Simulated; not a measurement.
The computed numbers are results of r²SCAN, scalar-relativistic (no spin polarisation) in a plane-wave PAW code at 500 eV, Γ-centred 6×6×6 mesh, 0.05 eV Gaussian smearing; PAW files: the program's generated set soft_2.

A crystal of composition KXO3, relaxed at this level of theory, gives this pattern between 10° and 80°.

Cu Kα1 powder pattern (kinematic, no thermal factors).
2θ (°) (relative intensity): 22.26 (69), 31.69 (100), 39.07 (8), 45.42 (32), 51.15 (32), 56.44 (40), 66.19 (19), 70.78 (16), 75.25 (18), 79.62 (5)

Which lattice and cell does the pattern come from?

Cubic, space group Pm-3m (No. 221), a = 3.990 Å, b = 3.990 Å, c = 3.990 Å, α = 90.00°, β = 90.00°, γ = 90.00°. The line positions fix the lattice at most, not the space group, and lines under 1 % of the strongest aren't listed; this is the group of the computed cell.

A compound KXO3 has these computed properties.

```json
{
  "Band gap": "2.63 eV",
  "Smallest direct gap": "3.26 eV",
  "Bader charges": "K 0.84; X 3.04; O -1.29 e",
  "Formation energy from the elements (0 K, uncorrected)": "-2.93 eV/atom",
  "Bulk modulus (Birch–Murnaghan)": "209 GPa",
  "Pressure derivative B0′": "4.4",
  "Shear modulus (Hill)": "135 GPa",
  "Young's modulus": "334 GPa",
  "Poisson's ratio": "0.23",
  "Elastically stable": "yes"
}
```

Sites: K on 1a, X on 1b, O on 3c.

Which element is X?
A. Re
B. Hf
C. W
D. Ta

D. X is Ta, so the compound is KTaO3.

The start was a prototype's sites filled with these elements; the Crystallography Open Database holds the compound in this structure. The ideal cubic cell shuts out tilts of the octahedra, which such structures often take.

Kohn–Sham gaps of semilocal functionals lie under measured ones, often by a third or more. Scalar-relativistic only: spin–orbit splittings of the heavy atoms' levels are missing.

Wall time of the runs with 5 atoms in the input, where recorded: r2SCAN single point (6 runs), 1.7 to 18 s each; r2SCAN elastic-constant run, 14 s. They ran on 4 threads of Arm Neoverse V1. Launch command: `dft run input.yaml --threads 4 --pin off --max-ram 7168MiB --backend cpu --events-out ev --progress --plain --runs-dir out`. The times give a sense of scale, and aren't a controlled comparison. The hosts were shared with other jobs. The program was a development build.
